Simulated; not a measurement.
The elements of this relaxed trial crystal are hidden behind letters.

```
lattice vectors (Å)
   4.4154    0.0000    0.0000
   0.0000    4.4154    0.0000
   0.0000    0.0000    7.6255
fractional positions
X 0.0000 0.5000 0.0000
X 0.5000 0.5000 0.5000
X 0.5000 0.0000 0.0000
Z 0.0000 0.5000 0.6679
Z 0.0000 0.0000 0.1584
Z 0.5000 0.5000 0.1620
Z 0.5000 0.0000 0.6679
Z 0.0000 0.5000 0.3321
Z 0.0000 0.0000 0.8416
Z 0.5000 0.5000 0.8380
Z 0.5000 0.0000 0.3321
Q 0.0000 0.0000 0.5000
```

Method: DFT PBE, scalar-relativistic, plane waves, PAW. Cutoff 420 eV, Γ-centred 8×8×6 mesh (12-atom cell), Gaussian smearing of 0.10 eV, no spin polarisation.

| Quantity | Value |
| --- | --- |
| Space group | P4/mmm (No. 123) |
| Conventional cell | a = 4.415 Å, c = 7.626 Å |
| Volume per atom | 12.39 Å³ |
| Density | 5.32 g/cm³ |
| Energy over the elements | −0.38 eV/atom |
| Gap on the 8×8×6 mesh of the 12-atom cell | 0 eV (a metal) |

Energies are uncorrected and count from the elements' standard states at the same level.

Problem. X is a d-block element of period 4, Z is a p-block element of period 3 and Q is a d-block element of period 5. Which elements are they?

Solution. X = Cr, Z = Si, Q = Mo, so the formula is Cr3Si8Mo. Density times volume gives a mean mass of 5.32 × 12.39/1.6605 = 39.7 u per atom, and this set has 39.7 u. Cr on a site of symmetry mmm has 10 Si at 2.52–2.53 Å and 4 Cr at 3.12 Å; Si on a site of symmetry 2mm has 3 Cr at 2.53–2.55 Å, 2 Mo at 2.55 Å, 5 Si at 2.56–2.57 Å and 4 Si at 3.12 Å; Mo has 10 Si at 2.55–2.60 Å and 4 Cr at 3.12 Å; 3 more sites not described. Other sets within the hints have nearly the same mass, so mass alone doesn't settle it; this one was computed.

Trial moments died out on the coarse mesh, so the last step has no spin; another magnetic start might hold. Symmetry constrained the relaxation, so the result can be a saddle point.

Wall-clock times with 12 atoms in the input, where recorded: PBE single point (2 runs), 1.2 to 4.8 s each; PBE cell relaxation, 9.6 s. They ran on 4 threads of Intel Xeon 6975P-C (Granite Rapids). Launch command: `dft run input.yaml --threads 4 --pin off --max-ram 8192MiB --backend cpu --events-out ev --progress --plain --runs-dir out`. The times give a sense of scale, and aren't a controlled comparison. The hosts were shared with other jobs. The program was a development build.
